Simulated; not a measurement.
## CsCl-type EuCd

Level of theory: DFT, PBE+U (U_eff = 6 eV on Eu 4f), scalar-relativistic, collinear spin; plane waves to 420 eV with PAW datasets, 8×8×4 k-mesh, Gaussian smearing of 0.05 eV; PAW files: the program's generated set soft_2.

```
CELL_PARAMETERS angstrom
3.98595 0.00000 0.00000
0.00000 3.98595 3.98595
0.00000 0.00000 7.97189
ATOMIC_POSITIONS crystal
Eu 0.00000 0.00000 0.00000
Cd 0.50000 0.50000 0.00000
Eu 0.00000 0.00000 0.50000
Cd 0.50000 0.50000 0.50000
```

The start was a prototype's sites filled with these elements, not a measured cell.

Magnetic state: antiferromagnetic, site spin moments Eu 7.03, -7.03 μB.

The run above is the reference. The same cell was run again with other input settings; several of them aren't fit for production, so the rows show the settings' effect and aren't properties of the material.

| keys changed | outcome | ΔE (meV/atom) | P (GPa) | gap on the mesh (eV) | cell moment (μB) | largest force component (eV/Å) | SCF iterations | rough core-seconds | new warnings |
| --- | --- | --- | --- | --- | --- | --- | --- | --- | --- |
| none (reference) | converged | 0.0 | 0.0 | metal | 0.00 | 0.000 | – | – | – |
| kpoints.mp_grid.grid: [8, 8, 4] → [4, 4, 2]; scf.occupations.method: "gaussian" → "cold"; hamiltonian.xc: "pbe" → "pbesol" | converged | – | -2.0 | metal | 0.00 | 0.000 | 12 | 26 | – |
| hamiltonian.xc: "pbe" → "lda"; scf.convergence.dr2_threshold: 1e-09 | converged | – | -3.9 | metal | 0.00 | 0.000 | 16 | 100 | stress scf threshold loose |
| kpoints.mp_grid.grid: [8, 8, 4] → [6, 6, 3]; scf.initial_density.chi_scale: 0.0 | converged | -11.8 | 0.0 | metal | 0.00 | 0.000 | 12 | 50 | – |
| scf.initial_density.chi_scale: 0.3; scf.mixing.preconditioner: "none" | converged | 0.0 | 0.0 | metal | 0.00 | 0.000 | 16 | 130 | – |
| scf.lower_state_search: "off" | converged | 0.0 | 0.0 | metal | 0.00 | 0.000 | 13 | 30 | – |

These changes also left energy (to 0.1 meV/atom), pressure, gap, moment and forces as in the reference: scf.eigensolver.kind: "davidson"; basis.precision: "f64".

ΔE is the energy with the smearing extrapolated to zero. It is left out where the change alters the Hamiltonian or the spin treatment. The varied runs start from atomic densities (corrected by the program's trained start where that serves), with the default search for lower states unless a row changes it, while the reference went on from a saved state, so a magnet may end in another state whatever the setting.

Problem. What happens with these changes: basis.xc_grid: 4; hamiltonian.dispersion: "d3bj"?

Solution. outcome converged, P (GPa) -1.7, gap on the mesh (eV) metal, cell moment (μB) 0.00, largest force component (eV/Å) 0.000, SCF iterations 13, rough core-seconds 90.

The pair part of a dispersion correction pulls inward (a three-body part mostly pushes out), and in metals and ionic crystals with large ions it often overbinds.

1 further run (cut off, refused for memory, with changed atoms or starts, or in doubt) is left out.

Of the reference: No spin–orbit coupling, a notable omission for heavy elements. The run wasn't fully tested for a lower electronic state. Site moments are of spin, integrated over atomic spheres.

Hardware used for the timed runs behind this: 2 threads of Arm Neoverse V2. The hosts were shared with other jobs. The program was a development build.
